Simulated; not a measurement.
Free-standing sheet of LaBrCl, relaxed with PBE+D3(BJ):

```yaml
crystal:
  lattice:
    - [3.99079, 0.00000, 0.00000]
    - [-1.99540, 3.45613, 0.00000]
    - [0.00000, 0.00000, 32.00000]
  periodic: [true, true, false]
  atoms:
    - { symbol: La, position: [0.00000, 0.00000, 0.50208] }
    - { symbol: Cl, position: [0.33333, 0.66667, 0.55697] }
    - { symbol: Br, position: [0.66667, 0.33333, 0.44095] }
```

All runs: unnamed code, plane waves and PAW. First level: PBE+D3(BJ), scalar-relativistic. Plane waves to 420 eV, a k mesh through Γ of 12×12×1 on the computed 3-atom cell and Gaussian smearing (0.10 eV); no spin polarisation. No periodic images along c.

For this level, the band gap on the sampled k points is none (metal). The work function is 4.04 eV (top face), 3.99 eV (bottom face).

**Question.** What does PBE+D3(BJ) with spin-orbit coupling give at the same atoms (12×12×1 mesh, 420 eV)?

**Answer.** Band gap on the sampled k points none (metal or semimetal); work function 4.03 eV (top face), 3.98 eV (bottom face).

Empty f levels come out too low without a Hubbard U and can form the conduction band's edge or flat bands above it. The sheet is a generated trial structure of the 1T type, which may not exist.

Wall times with 3 atoms in the input: PBE+D3(BJ) single point, 24 s; PBE+D3(BJ) single point with spin-orbit coupling, 60 s. They ran on 4 threads of Arm Neoverse V1. The times give a sense of scale, and aren't a controlled comparison. The hosts were shared with other jobs. The program was a development build.
